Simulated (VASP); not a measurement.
# CsH (Pm-3m) in VASP: notebook

Runs on CsH. Level: PBE. Tasks: single point.

All numbers are computed with VASP 6.6.1; they aren't measurements. Logs are shortened: lines on timing, memory, paths and dates and some standing lists are left out, and cuts for length are marked.

## (1) The structure

It takes space group Pm-3m (No. 221, cubic). The conventional cell has a = 3.687 Å, b = 3.687 Å, c = 3.687 Å, α = 90.00°, β = 90.00°, γ = 90.00°. Around Cs (site symmetry m-3m) lie 8 H at 3.19 Å. H (site symmetry m-3m) is surrounded by 8 Cs at 3.19 Å.

The cell comes from a database or a generator and needn't be the stable form of this composition.

## (2) Single point, PBE

INCAR reads:

```
  ALGO = Normal
  EDIFF = 1E-6
  ENCUT = 520
  GGA = PE
  ISIF = 2
  ISMEAR = 0
  LASPH = True
  LCHARG = True
  LELF = True
  LREAL = False
  LVHAR = True
  LWAVE = False
  NBANDS = 12
  NELM = 100
  PREC = Accurate
  SIGMA = 0.05
```

KPOINTS reads:

```
k-points
0
Gamma
  6 6 6
```

POSCAR reads:

```
CsH
1.0
    3.6874678644      0.0000000000      0.0000000000
    0.0000000000      3.6874678644      0.0000000000
    0.0000000000      0.0000000000      3.6874678644
Cs H
1 1
Direct
    0.0000000000      0.0000000000      0.0000000000
    0.5000000000      0.5000000000      0.5000000000
```

Potentials or basis: VASP PAW PBE potentials, release 64 (Cs_sv, H).

Command:

```console
> cat potpaw_PBE.64/Cs_sv/POTCAR potpaw_PBE.64/H/POTCAR > POTCAR
> mpirun -np 1 vasp_std > vasp.out
```

OUTCAR:

```text
EDIFF = 1E-6
   ENCUT = 520
   GGA = PE
   ISIF = 2
   ISMEAR = 0
   LASPH = True
   LREAL = False
   NELM = 100
   PREC = Accurate

 ion  position               nearest neighbor table
   1  0.000  0.000  0.000-
   2  0.500  0.500  0.500-

  LATTYP: Found a simple cubic cell.
 ALAT       =     3.6874678644

  Lattice vectors:

 A1 = (   3.6874678644,   0.0000000000,   0.0000000000)
 A2 = (   0.0000000000,   3.6874678644,   0.0000000000)
 A3 = (   0.0000000000,   0.0000000000,   3.6874678644)

Analysis of symmetry for initial positions (statically):
=====================================================================
 Subroutine PRICEL returns:
 Original cell was already a primitive cell.

 Routine SETGRP: Setting up the symmetry group for a
 simple cubic supercell.

 Subroutine GETGRP returns: Found 48 space group operations
 (whereof 48 operations were pure point group operations)
 out of a pool of 48 trial point group operations.

The static configuration has the point symmetry O_h .

Analysis of symmetry for dynamics (positions and initial velocities):
=====================================================================
 Subroutine PRICEL returns:
 Original cell was already a primitive cell.

 Routine SETGRP: Setting up the symmetry group for a
 simple cubic supercell.

 Subroutine GETGRP returns: Found 48 space group operations
 (whereof 48 operations were pure point group operations)
 out of a pool of 48 trial point group operations.

The dynamic configuration has the point symmetry O_h .

 Subroutine INISYM returns: Found 48 space group operations
 (whereof 48 operations are pure point group operations),
 and found     1 'primitive' translations

----------------------------------------------------------------------------------------

                                     Primitive cell

  volume of cell :      50.1400

  direct lattice vectors                    reciprocal lattice vectors
     3.687467864  0.000000000  0.000000000     0.271188804  0.000000000  0.000000000
     0.000000000  3.687467864  0.000000000     0.000000000  0.271188804  0.000000000
     0.000000000  0.000000000  3.687467864     0.000000000  0.000000000  0.271188804

  length of vectors
     3.687467864  3.687467864  3.687467864     0.271188804  0.271188804  0.271188804

  position of ions in fractional coordinates (direct lattice)
     0.000000000  0.000000000  0.000000000
     0.500000000  0.500000000  0.500000000

  ion indices of the primitive-cell ions
   primitive index   ion index
                 1           1
                 2           2

----------------------------------------------------------------------------------------

 KPOINTS: k-points

Automatic generation of k-mesh.
 Grid dimensions read from file:
 generate k-points for:    6    6    6

 Generating k-lattice:

  Cartesian coordinates                     Fractional coordinates (reciprocal lattice)
     0.045198134  0.000000000  0.000000000     0.166666667  0.000000000  0.000000000
     0.000000000  0.045198134  0.000000000     0.000000000  0.166666667  0.000000000
     0.000000000  0.000000000  0.045198134     0.000000000  0.000000000  0.166666667

  Length of vectors
     0.045198134  0.045198134  0.045198134

  Shift w.r.t. Gamma in fractional coordinates (k-lattice)
     0.000000000  0.000000000  0.000000000

 Subroutine IBZKPT returns following result:
 ===========================================

 Found     20 irreducible k-points:

 Following reciprocal coordinates:
            Coordinates               Weight
  0.000000  0.000000  0.000000      1.000000
  0.166667  0.000000  0.000000      6.000000
  0.333333  0.000000  0.000000      6.000000
  0.500000  0.000000  0.000000      3.000000
  0.166667  0.166667  0.000000     12.000000
  0.333333  0.166667  0.000000     24.000000
[... 12 lines left out ...]
  0.500000  0.500000  0.333333      6.000000
  0.500000  0.500000  0.500000      1.000000
   k-points           NKPTS =     20   k-points in BZ     NKDIM =     20   number of bands    NBANDS=     12
   number of dos      NEDOS =    301   number of ions     NIONS =      2
   total plane-waves  NPLWV =  21952
   dimension x,y,z NGX =    28 NGY =   28 NGZ =   28
   dimension x,y,z NGXF=    56 NGYF=   56 NGZF=   56
   ions per type =               1   1
   NGX,Y,Z   is equivalent  to a cutoff of  12.62, 12.62, 12.62 a.u.
   NGXF,Y,Z  is equivalent  to a cutoff of  25.25, 25.25, 25.25 a.u.
 SYSTEM =  unknown system
   PREC   = accura    normal or accurate (medium, high low for compatibility)
   ISTART =      0    job   : 0-new  1-cont  2-samecut
   ICHARG =      2    charge: 1-file 2-atom 10-const
   ISPIN  =      1    spin polarized calculation?
   LNONCOLLINEAR =      F non collinear calculations
   LSORBIT =      F    spin-orbit coupling
   LASPH  =      T    aspherical Exc in radial PAW
   ENCUT  =  520.0 eV  38.22 Ry    6.18 a.u.   6.86  6.86  6.86*2*pi/ulx,y,z
   NELM   =    100;   NELMIN=  2; NELMDL= -5     # of ELM steps
   EDIFF  = 0.1E-05   stopping-criterion for ELM
   LREAL  =      F    real-space projection
   EDIFFG = 0.1E-04   stopping-criterion for IOM
   NSW    =      0    number of steps for IOM
   IBRION =     -1    ionic relax: 0-MD 1-quasi-New 2-CG
   NFREE  =      0    steps in history (QN), initial steepest desc. (CG)
   ISIF   =      2    stress and relaxation
   ISYM   =      2    0-nonsym 1-usesym 2-fastsym
   POTIM  = 0.5000    time-step for ionic-motion
   TEBEG  =    0.0;   TEEND  =   0.0 temperature during run
   PSTRESS=    0.0 pullay stress
   NELECT =      10.0000    total number of electrons
   NUPDOWN=      -1.0000    fix difference up-down
   EMIN   =  10.00;   EMAX   =-10.00  energy-range for DOS
   EFERMI =   0.00;   METHOD = LEGACY
   ISMEAR =     0;   SIGMA  =   0.05  broadening in eV -4-tet -1-fermi 0-gaus
   EFERMI_NEDOS =   21; number of points for ismear=-14 and -15
   IALGO  =     38    algorithm
   IMIX   =      4    mixing-type and parameters
     AMIX     =   0.40;   BMIX     =  1.00
     AMIX_MAG =   1.60;   BMIX_MAG =  1.00
  volume/ion in A,a.u.               =      25.07       169.18
  Fermi-wavevector in a.u.,A,eV,Ry     =   0.956489  1.807502 12.447575  0.914871
  Thomas-Fermi vector in A             =   2.085422
   LORBIT       =      0    0 simple, 1 ext, 2 COOP (PROOUT), +10 PAW based schemes
   GGA     = PE    functional components
   LHFCALC =     F    Hartree Fock is set to
   AEXX    =    0.0000 exact exchange contribution
   IVDW    =     0    specifies the selected vdW correction
   LEPSILON=     F    determine dielectric tensor
   LRPA    =     F    only Hartree local field effects (RPA)
 non-spin polarized calculation
 Gauss-broadening in eV      SIGMA  =   0.05
  energy-cutoff  :      520.00
  volume of cell :       50.14
 maximum number of plane-waves:      1376
 NGX is ok and might be reduce to    28
   NGX = 13   NGY = 13   NGZ = 13

 number of electron      10.0000000 magnetization

 number of electron       9.9999995 magnetization

 Free energy of the ion-electron system (eV)
  ---------------------------------------------------
  ext. energy  EPLUGINS =         0.00000000
  ---------------------------------------------------
  free energy    TOTEN  =        -4.40153624 eV

  energy without entropy =       -4.40153624  energy(sigma->0) =       -4.40153624

 E-fermi :   1.3189     XC(G=0):  -8.3737

 val. band max:        1.0946750838   @ k =   0.5000   0.5000   0.5000
 cond. band min:       3.7587745569   @ k =   0.5000   0.5000   0.5000
 fundamental gap:      2.6640994732
 Fermi energy:         1.3189022850

 k-point     1 :       0.0000    0.0000    0.0000
  band No.  band energies     occupation
      1     -20.6735      2.00000
      2      -6.5294      2.00000
      3      -6.5294      2.00000
      4      -6.5294      2.00000
      5      -0.9384      2.00000
      6       4.4529      0.00000
      7       4.4529      0.00000
      8       9.1284      0.00000
      9      11.1792      0.00000
     10      11.1792      0.00000
     11      11.1792      0.00000
     12      12.1951      0.00000

 k-point     2 :       0.1667    0.0000    0.0000
  band No.  band energies     occupation
      1     -20.6203      2.00000
      2      -7.1118      2.00000
      3      -6.4801      2.00000
      4      -6.4801      2.00000
      5      -0.4744      2.00000
      6       4.6316      0.00000
      7       5.0448      0.00000
      8       8.4501      0.00000
      9       9.4961      0.00000
     10       9.4961      0.00000
     11      11.2923      0.00000
     12      12.9123      0.00000

 k-point     3 :       0.3333    0.0000    0.0000
  band No.  band energies     occupation
      1     -20.5101      2.00000
      2      -8.0521      2.00000
      3      -6.3783      2.00000
      4      -6.3783      2.00000
      5       0.4174      2.00000
      6       4.7169      0.00000
      7       5.0561      0.00000
      8       7.9950      0.00000
      9       7.9950      0.00000
     10       9.8776      0.00000
     11      11.5410      0.00000
     12      11.9531      0.00000
[... 226 lines left out ...]
 k-point    19 :       0.5000    0.5000    0.3333
  band No.  band energies     occupation
      1     -20.0957      2.00000
      2      -7.8232      2.00000
      3      -7.8232      2.00000
      4      -7.3927      2.00000
      5       0.5594      2.00000
      6       4.3593      0.00000
      7       4.3593      0.00000
      8       4.7557      0.00000
      9      10.1262      0.00000
     10      13.3179      0.00000
     11      13.3179      0.00000
     12      13.7224      0.00000

 k-point    20 :       0.5000    0.5000    0.5000
  band No.  band energies     occupation
      1     -20.0439      2.00000
      2      -7.7456      2.00000
      3      -7.7456      2.00000
      4      -7.7456      2.00000
      5       1.0947      2.00000
      6       3.7588      0.00000
      7       3.7588      0.00000
      8       3.7588      0.00000
      9      13.8101      0.00000
     10      13.8443      0.00000
     11      14.0188      0.00000
     12      14.0188      0.00000

------------------------ aborting loop because EDIFF is reached ----------------------------------------

  FORCE on cell =-STRESS in cart. coord.  units (eV):
  Direction    XX          YY          ZZ          XY          YZ          ZX
  --------------------------------------------------------------------------------------
  -------------------------------------------------------------------------------------
  Total        0.6888697      0.6888697      0.6888697     -0.0000000      0.0000000      0.0000000
  in kB       22.0121743     22.0121743     22.0121743     -0.0000000      0.0000000      0.0000000
  external PRESSURE =      22.0121743 kB  Pullay stress =       0.0000000 kB

 VOLUME and BASIS-vectors are now :
 -----------------------------------------------------------------------------
  energy-cutoff  :      520.00
  volume of cell :       50.14
      direct lattice vectors                 reciprocal lattice vectors
     3.687467864  0.000000000  0.000000000     0.271188804  0.000000000  0.000000000
     0.000000000  3.687467864  0.000000000     0.000000000  0.271188804  0.000000000
     0.000000000  0.000000000  3.687467864     0.000000000  0.000000000  0.271188804

 POSITION                                       TOTAL-FORCE (eV/Angst)
 -----------------------------------------------------------------------------------
      0.00000      0.00000      0.00000         0.000000      0.000000      0.000000
      1.84373      1.84373      1.84373         0.000000      0.000000      0.000000
 -----------------------------------------------------------------------------------
    total drift:                                0.000000      0.000000      0.000000

  FREE ENERGIE OF THE ION-ELECTRON SYSTEM (eV)
  ---------------------------------------------------
  free  energy   TOTEN  =        -4.4015362402 eV

  energy  without entropy=       -4.4015362402  energy(sigma->0) =       -4.40153624
```

It took 7.9 s on 1 thread of Intel Xeon Platinum 8488C (Sapphire Rapids), shared host; peak memory 0.15 GiB.

What came out:

```yaml
Free_energy: -4.4015 eV
Pressure: 2.2 GPa
Band_gap_on_the_k_mesh: 2.66 eV, direct
```

Levels at points of the mesh, in eV from the valence-band top:
```
           k point  band 2  band 3  band 4  band 5  band 6  band 7  band 8  band 9
(0.00, 0.00, 0.00)   -7.62   -7.62   -7.62   -2.03    3.36    3.36    8.03   10.08
(0.50, 0.00, 0.00)   -9.55   -7.42   -7.42   -0.11    2.89    4.22    6.36    6.36
(0.50, 0.50, 0.00)   -9.14   -9.14   -7.24   -1.44    4.70    6.73    7.39    7.39
(0.50, 0.50, 0.50)   -8.84   -8.84   -8.84    0.00    2.66    2.66    2.66   12.72
```

Caveat: spin-orbit coupling is left out, which moves the levels of the heavy elements.

## (3) Single point, PBE

This run uses another cell than the first one, of 28.78 Å³/atom, 1.148 times its volume.

INCAR reads:

```
SYSTEM = CsH
PREC     = Accurate       ! precision mode
ENCUT    = 520            ! plane-wave cutoff, eV
EDIFF    = 1E-7           ! SCF threshold, eV
ISMEAR   = 0              ! smearing method
SIGMA    = 0.05           ! smearing width, eV
LREAL    = .FALSE.        ! projectors in reciprocal space
LASPH    = .TRUE.         ! aspherical terms in the spheres
NELM     = 100            ! most SCF steps
ALGO     = Normal         ! electronic algorithm
ISIF     = 2              ! what is computed and relaxed
LWAVE    = .FALSE.        ! write WAVECAR
LCHARG   = .TRUE.         ! write CHGCAR
GGA      = PE             ! functional
LELF     = .TRUE.         ! ELF
LVHAR    = .TRUE.       
NBANDS   = 12             ! bands
```

KPOINTS reads:

```
Automatic mesh
0
G
  4 4 4
  0 0 0
```

POSCAR reads:

```
CsH
1.0
    3.8611966061      0.0000000000      0.0000000000
    0.0000000000      3.8611966061      0.0000000000
    0.0000000000      0.0000000000      3.8611966061
Cs H
1 1
Direct
    0.0000000000      0.0000000000      0.0000000000
    0.5000000000      0.5000000000      0.5000000000
```

Potentials or basis: VASP PAW PBE potentials, release 64 (Cs_sv, H).

Command:

```console
> cat potpaw_PBE.64/Cs_sv/POTCAR potpaw_PBE.64/H/POTCAR > POTCAR
> mpirun -np 1 vasp_std > vasp.out
```

Wall time 7.7 s (1 thread of Intel Xeon Platinum 8488C (Sapphire Rapids), shared host); peak memory 0.16 GiB.

It converged, with:

```yaml
Free_energy: -4.4462 eV
Pressure: 0.0 GPa
Band_gap_on_the_k_mesh: 2.56 eV, indirect (least direct gap 2.73 eV)
```

Levels at points of the mesh, in eV from the valence-band top:
| k point | band 1 | band 2 | band 3 | band 4 | band 5 | band 6 | band 7 | band 8 | band 9 | band 10 |
| --- | --- | --- | --- | --- | --- | --- | --- | --- | --- | --- |
| (0.00, 0.00, 0.00) | -21.87 | -8.01 | -8.01 | -8.01 | -1.96 | 3.34 | 3.34 | 6.88 | 9.17 | 9.17 |
| (0.50, 0.00, 0.00) | -21.73 | -9.40 | -7.87 | -7.87 | -0.30 | 2.56 | 4.09 | 5.99 | 5.99 | 9.56 |
| (0.50, 0.50, 0.00) | -21.60 | -9.11 | -9.11 | -7.74 | -1.19 | 4.33 | 6.16 | 6.65 | 6.65 | 6.88 |
| (0.50, 0.50, 0.50) | -21.47 | -8.91 | -8.91 | -8.91 | 0.00 | 2.73 | 2.73 | 2.73 | 11.31 | 11.31 |

Caveat: spin-orbit coupling is left out, which moves the levels of the heavy elements.
